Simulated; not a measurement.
# DyN in the CsCl-type structure

Level of theory: DFT, PBE, scalar-relativistic, collinear spin; plane waves to 420 eV with PAW datasets, Γ-centred 12×12×12 mesh, 0.05 eV Gaussian smearing. The datasets are the program's generated set soft_2.

```cif
data_structure
_symmetry_space_group_name_H-M 'Pm-3m'
_symmetry_Int_Tables_number 221
_cell_length_a 2.9903
_cell_length_b 2.9903
_cell_length_c 2.9903
_cell_angle_alpha 90.000
_cell_angle_beta 90.000
_cell_angle_gamma 90.000
_cell_volume 26.74
loop_
_atom_site_label
_atom_site_type_symbol
_atom_site_symmetry_multiplicity
_atom_site_Wyckoff_symbol
_atom_site_fract_x
_atom_site_fract_y
_atom_site_fract_z
_atom_site_occupancy
Dy1 Dy 1 a 0.00000 0.00000 0.00000 1
N1 N 1 b 0.50000 0.50000 0.50000 1
```

The start was a prototype's sites filled with these elements. The Crystallography Open Database lists the compound in space group Fm-3m (rock salt), so this is a trial structure.

Magnetic state: ferromagnetic, site spin moments Dy 4.74; N 0.22 μB.

**Question.** Which orbitals carry the states at the Fermi level, and how many states are there?

**Answer.** Within 0.1 eV of it: Dy 4f 82 %, N 2p 9 % (shares among the projected shells; no valence p shell of Dy is among them). The density of states at the Fermi level is about 0.98 states/eV per cell, averaged over 0.3 eV.

Density of states (tetrahedra, averaged over 0.3 eV; states/eV per cell of 2 atoms; energy in eV from the Fermi level; projections on Löwdin-orthogonalised atomic orbitals, summed over sites):

| E | total | Dy 4f down | Dy 4f up | N 2p | Dy 5d up | Dy 5d down |
| --- | --- | --- | --- | --- | --- | --- |
| -5.20 | 0.0 | 0.0 | 0.0 | 0.0 | 0.0 | 0.0 |
| -4.90 | 0.2 | 0.0 | 0.0 | 0.1 | 0.1 | 0.0 |
| -4.60 | 0.7 | 0.0 | 0.1 | 0.3 | 0.2 | 0.1 |
| -4.30 | 2.5 | 0.0 | 1.3 | 0.7 | 0.3 | 0.1 |
| -4.00 | 5.0 | 0.0 | 4.1 | 0.6 | 0.1 | 0.1 |
| -3.70 | 10.4 | 0.0 | 9.4 | 0.6 | 0.1 | 0.2 |
| -3.40 | 3.2 | 0.0 | 1.4 | 1.1 | 0.2 | 0.3 |
| -3.10 | 3.4 | 0.1 | 1.8 | 1.0 | 0.2 | 0.2 |
| -2.80 | 5.7 | 0.1 | 4.4 | 0.8 | 0.2 | 0.1 |
| -2.50 | 1.5 | 0.1 | 0.4 | 0.8 | 0.1 | 0.1 |
| -2.20 | 1.7 | 0.1 | 0.2 | 1.0 | 0.2 | 0.1 |
| -1.90 | 1.6 | 0.1 | 0.1 | 1.1 | 0.2 | 0.1 |
| -1.60 | 1.5 | 0.2 | 0.0 | 1.0 | 0.1 | 0.1 |
| -1.30 | 1.9 | 0.4 | 0.0 | 1.2 | 0.1 | 0.1 |
| -1.00 | 2.8 | 0.5 | 0.0 | 1.8 | 0.2 | 0.1 |
| -0.70 | 0.9 | 0.0 | 0.0 | 0.7 | 0.1 | 0.0 |
| -0.40 | 5.9 | 5.3 | 0.0 | 0.3 | 0.0 | 0.2 |
| -0.10 | 1.2 | 1.0 | 0.0 | 0.1 | 0.0 | 0.1 |
| 0.20 | 2.8 | 2.4 | 0.0 | 0.2 | 0.0 | 0.1 |
| 0.50 | 7.5 | 6.7 | 0.0 | 0.4 | 0.1 | 0.2 |
| 0.80 | 4.2 | 3.5 | 0.0 | 0.3 | 0.2 | 0.2 |
| 1.10 | 3.0 | 2.4 | 0.0 | 0.1 | 0.3 | 0.1 |
| 1.40 | 0.7 | 0.1 | 0.0 | 0.1 | 0.4 | 0.2 |
| 1.70 | 1.0 | 0.1 | 0.0 | 0.1 | 0.5 | 0.3 |
| 2.00 | 0.9 | 0.0 | 0.0 | 0.1 | 0.3 | 0.4 |
| 2.30 | 0.8 | 0.0 | 0.0 | 0.1 | 0.3 | 0.4 |
| 2.60 | 0.6 | 0.0 | 0.0 | 0.1 | 0.2 | 0.3 |
| 2.90 | 0.5 | 0.0 | 0.0 | 0.0 | 0.2 | 0.2 |
| 3.20 | 0.4 | 0.0 | 0.0 | 0.0 | 0.2 | 0.2 |
| 3.50 | 0.4 | 0.0 | 0.0 | 0.0 | 0.2 | 0.1 |
| 3.80 | 0.5 | 0.0 | 0.0 | 0.0 | 0.2 | 0.1 |
| 4.10 | 0.6 | 0.0 | 0.0 | 0.0 | 0.3 | 0.2 |
| 4.40 | 0.9 | 0.0 | 0.0 | 0.1 | 0.4 | 0.2 |
| 4.70 | 1.3 | 0.0 | 0.0 | 0.1 | 0.6 | 0.3 |
| 5.00 | 1.4 | 0.0 | 0.0 | 0.1 | 0.6 | 0.4 |

Formal charges Dy³⁺, N³⁻ leave Dy³⁺ with an open 4f⁹ shell. The run still finds no gap: within 0.1 eV of the Fermi level the projected states are 82 % Dy 4f.

Hund's first rule gives Dy³⁺ with 9 f electrons 5 unpaired spins, a spin moment of 5 μB; the run has 4.74 μB on Dy (atomic spheres) and 9.34 f electrons on orthogonalised orbitals. The moment is close to the ion's, so the f band is nearly fully polarised, though its occupations are fractional. Without spin–orbit coupling the orbital moment, which adds to the spin in such a shell (free ion: L = 5 beside 2S = 5), is missing, so this isn't the moment that neutrons would see.

Without a U the open 4f shell is pinned at the Fermi level, an artefact: in the real crystal it splits into occupied and empty levels away from it, and its large orbital moment is missing here. For elements this heavy, spin–orbit coupling would shift levels and gaps; it isn't included here. The run wasn't fully tested for a lower electronic state. The order of the orbitals lowers the symmetry, along an axis that is one of several equivalent ones. Site moments are of spin, integrated over atomic spheres. The moments were started parallel, and the real magnetic order may be another.

The state of the open shells isn't shown to be the lowest, and forces and pressures are less sure for it.

The run behind this (2 atoms in its input, 3 SCF iterations) took 18 s of wall time on 2 threads of Arm Neoverse V2, with a peak memory of 0.56 GiB. The command was `dft run input.yaml --threads 2 --pin off --max-ram 2662MiB --backend cpu --events-out ev --progress --plain --runs-dir out`. The host was shared, and the program was a development build.
